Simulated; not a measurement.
**SnO at a changed volume: 119Sn Mössbauer parameters**

Cell: a structure deposited in the COD, relaxed with PBE at fixed cell and then changed (volume scaled by 1.04, ions relaxed).

```cif
data_SnO
_symmetry_space_group_name_H-M 'Cmme'
_symmetry_Int_Tables_number 67
_cell_length_a 5.0658
_cell_length_b 5.7953
_cell_length_c 5.6332
_cell_angle_alpha 90.000
_cell_angle_beta 90.000
_cell_angle_gamma 90.000
loop_
_atom_site_label
_atom_site_type_symbol
_atom_site_symmetry_multiplicity
_atom_site_Wyckoff_symbol
_atom_site_fract_x
_atom_site_fract_y
_atom_site_fract_z
Sn Sn 4 g 0.0000 0.7500 0.2092
O O 4 a 0.7500 0.5000 0.0000
```

One atom of each set is listed; the run and its k-mesh use a cell of 8 atoms with edges of 3.85, 3.85, 11.27 Å.

The numbers come from a DFT calculation (PBE, plane waves and PAW, scalar-relativistic, 420 eV cutoff, Γ-centred 8×8×3 k-points, Fermi–Dirac smearing 0.02 eV).

Isomer shifts (against SnO₂) follow from the electron density at the nucleus, δ = α(ρ − ρ₀), with α = 0.099 mm s⁻¹ a₀³ and ρ₀ = 183191.44 a₀⁻³ from a line fitted to 8 measured compounds at this level of theory (rms miss 0.12 mm/s). ΔE_Q = ½eQV_zz(1 + η²/3)^½ with Q = -0.132 b for the 23.9 keV state.

Problem. Give the isomer shift and quadrupole splitting of each Sn site.

Solution. 

```tsv
site	atoms	first shell	ρ − ρ₀ (a₀⁻³)	δ (mm/s)	ΔE_Q (mm/s)	η
Sn	4	4 O at 2.26 Å	28.9	2.85	1.47	0.34
```

The shift of Sn is typical of Sn(II), and the large splitting points to a stereochemically active lone pair.

Without spin–orbit coupling (the program notes it for Sn) the gradients can shift by some per cent, and by up to a factor of two, as the program warns. The database positions were far from equilibrium, so the relaxed structure may not be the compound's real one.

The relaxation (4 steps) took 52 s of wall time (49 s of CPU time) and 0.61 GiB at its peak, on 1 thread of Intel Xeon 6975P-C (Granite Rapids) (x86_64; 16 cores open to the job, memory cap 3.0 GiB, no GPU), a shared host with a load of 0.5 a core.
